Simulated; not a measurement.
## Notes on Yb2Ge2Ir

```xyz
10
Lattice="0.0032 4.4393 -0.0332 5.0975 -2.2158 0.0628 -0.6808 2.2901 -9.1395" Properties=species:S:1:pos:R:3 pbc="T T T"
Yb    0.8987    2.2291   -8.1396
Yb    3.5700    2.2413   -1.0712
Ge    0.9330    2.2177   -5.0848
Ge    3.4979    2.1945   -4.0458
Ge    3.7805    2.1884   -7.9741
Ge    0.7449    2.2791   -1.1088
Ir    4.1840   -0.0212   -3.1005
Ir    0.4659    4.5595   -6.0018
Yb    3.0905    4.2153   -6.0163
Yb    1.4196    0.0900   -2.7052
```

Level: LDA, no spin polarisation; 420 eV; 5×4×2 (shifted by 0, 0.5, 0 steps) mesh; cold occupations (width 0.0218 eV); the program, fixed geometry.

(1) Is the cell too large or too small?

(2) What is the formation energy?

(3) Metal or insulator?

(4) Which atom feels the largest force, and which way?

(5) What do density and ELF say about some of the short contacts?

Origin: a strained cell with displaced atoms, so it need not be a known compound. Caveats: no spin polarisation, so a magnetic state may lie lower; the k mesh is coarse if the cell is a metal; atoms or cell far from equilibrium; f levels without a U or exact exchange are poorly placed.

Results:

(1) The pressure is -4.6 GPa (compression positive), so with the atoms held at these fractions the cell would first shrink; the forces are large, so a full relaxation may end otherwise. The principal stresses -7.6, -4.9, -1.3 GPa differ, so its shape would change too.

(2) -0.67 eV an atom against the elements' usual phases (free molecules for gases, crystals otherwise, with no correction for O₂ or N₂), so it is bound against them; other compounds may still compete. Relaxing would lower it.

(3) It is a metal, with about 36 states/eV a cell as the mean within 0.25 eV of the Fermi level, mostly Yb f (82 %).

(4) The largest is on Ir8: 2.70 eV/Å, components (-2.31, -1.28, -0.55). It makes 133° with the line to a nearest neighbour, Ge3 at 2.32 Å.

(5) Ge–Ir at 2.32 Å: least valence density 0.68 e/Å³ and ELF 0.47 there. Ge–Ge at 2.61 Å: least valence density 0.35 e/Å³ and ELF 0.60 there. Ir–Yb at 2.65 Å: least valence density 0.43 e/Å³ and ELF 0.21 there. Both are smooth PAW fields, read partly inside the augmentation spheres.

The run behind this (10 atoms in its input) took 1.7 min on 2 threads (processor not recorded). The program was a development build.
